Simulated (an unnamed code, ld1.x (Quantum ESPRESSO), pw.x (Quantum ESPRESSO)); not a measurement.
**hafnium (sc): variants of one PAW potential in the solid**

```json
{
 "Element": "hafnium",
 "Generator": "ld1.x (Quantum ESPRESSO) 7.5",
 "Type": "PAW",
 "Functional": "LDA (PW92)",
 "Relativity": "scalar-relativistic",
 "Frozen core": "[Kr] 4d10 4f14",
 "Valence charge": "12",
 "Reference configuration": "5s2 5p6 5d2 6s2 6p0",
 "Partial waves": "5s (bound): rcut 1.95, rcutus 2.30 bohr; 6s (bound): rcut 1.95, rcutus 2.30 bohr; 5p (bound): rcut 1.75, rcutus 1.90 bohr; 6p (bound, empty): rcut 1.75, rcutus 1.90 bohr; 5d (bound): rcut 1.75, rcutus 2.05 bohr; 5d channel at 3.1 Ry: rcut 1.75, rcutus 2.05 bohr",
 "Local potential": "all-electron potential smoothed inside 1.95 bohr (lloc = -2)",
 "Core correction": "none",
 "Augmentation charge": "PSQ, inside the norm-conserving radii"
}
```

Crystal test: sc Hf in pw.x 7.5, no spin, 12³ k-points, Fermi–Dirac smearing 0.01 Ry, cutoffs set for each file from its atomic test. The reference is all-electron LAPW (unnamed code) with the same functional, mesh and smearing; V0 and B0 come from Birch–Murnaghan fits to the pressures at five volumes. Errors are pseudo minus all-electron; Δ is the rms difference of the E(V) curves that follow from these fits, minima aligned, over ±6 % about the mean V0. Mesh and smearing are coarse, so the numbers serve the comparison and aren't converged zero-temperature values; the lattice is a test structure that the element need not adopt.

All-electron: a0 = 2.830 Å (V0 = 22.66 Å³/atom), B0 = 85.3 GPa.

Base: This is a poor potential for the solid. Atomic configuration tests: test run stopped at test 3 of 9 (negative rho).

```csv
change,cutoffs (Ry),pw.x,a0 (Å),a0 error (%),B0 error (%),Δ (meV/atom),mean pressure error (GPa)
base,50/400,converged,2.807,-0.82,-2.0,10.2,-1.96
local potential all-electron potential smoothed inside 1.00 bohr (lloc = -2),50/400,failed (cdiaghg: S matrix not positive definite),–,–,–,–,–
local potential all-electron potential smoothed inside 1.38 bohr (lloc = -2),50/400,converged,2.803,-0.93,-2.8,11.7,-2.21
local potential all-electron potential smoothed inside 1.78 bohr (lloc = -2),50/400,converged,2.804,-0.92,-2.4,11.5,-2.19
local potential all-electron potential smoothed inside 2.12 bohr (lloc = -2),50/400,converged,2.809,-0.74,-1.7,9.4,-1.80
local potential all-electron potential smoothed inside 2.52 bohr (lloc = -2),50/400,converged,2.817,-0.46,-0.2,5.8,-1.13
```

Run times: 6 of the runs behind this took 1.5 to 1.6 s of wall time each (median 1.6 s), on one thread of Arm Neoverse V1. The hosts were shared with other jobs.
